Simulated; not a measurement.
Theory: DFT PBE, scalar-relativistic, plane waves, PAW. All cells share a 420 eV cutoff and Γ-centred k meshes spaced at most about 0.3 Å⁻¹ (about 0.25 or finer for metals, 2π included). No spin polarisation.

Energies over the elements count from the elements' standard structures at the same level (N₂ as a molecule), with no fitted energy shifts.

Temperature and zero-point effects are left out. Only the structures computed here compete, so a lower one can exist.

A search for LaAl₂N₃ gave 6 distinct relaxed structures. Coordination counts N atoms around Al and La (those within 1.25 times the shortest such distance or 1.15 times the sum of covalent radii; the shortest distance is added where it is long for a bond). Cells relaxed within their symmetry can be saddle points.

Question: Which structure of LaAl₂N₃ came out lowest?

Answer: The one with La and Al ordered on rock salt sites, space group P-3m1 (No. 164), reached from: K3BrCl2 type (P-3m1). It has a = 3.164 Å, c = 7.904 Å, 11.4 Å³/atom, no gap on the mesh. Around La lie 6 N at 2.50 Å, 6 La at 3.16 Å and 6 Al at 3.33 Å; Al is surrounded by 6 N at 2.12–2.17 Å, 3 Al at 2.96 Å, 6 Al at 3.16 Å and 3 La at 3.33 Å; N on a site of symmetry -3m has 6 Al at 2.17 Å; N on a site of symmetry 3m is surrounded by 3 Al at 2.12 Å and 3 La at 2.50 Å. Its energy over the elements is −0.80 eV/atom. It lies below the elements, which doesn't yet make it stable against other compounds or structures. An observed structure of this formula, if there is one, may be missing.

Space group P-3m1 (No. 164). a = 3.164 Å, b = 3.164 Å, c = 7.904 Å, α = 90.00°, β = 90.00°, γ = 120.00°
```csv
atom,site,symmetry,x,y,z
La,1a,-3m.,0.0000,0.0000,0.0000
Al,2d,3m.,0.3333,0.6667,0.6476
N,1b,-3m.,0.0000,0.0000,0.5000
N,2d,3m.,0.3333,0.6667,0.2155
```

Question: How much higher is the P6/mmm structure with 29.7 Å³/atom and coordination La 6, Al 6 from 4.1 Å (reached from: random cell)?

Answer: 2.72 eV/atom. It has no gap on its mesh.

Question: How much higher is the R-3m structure with 20.5 Å³/atom and coordination La 6, Al 3 (reached from: Ce2FeRu3 type (R-3m))?

Answer: 0.50 eV/atom. It has no gap on its mesh.

Some types were kept out of the candidates beforehand, so the set may lack a known form.
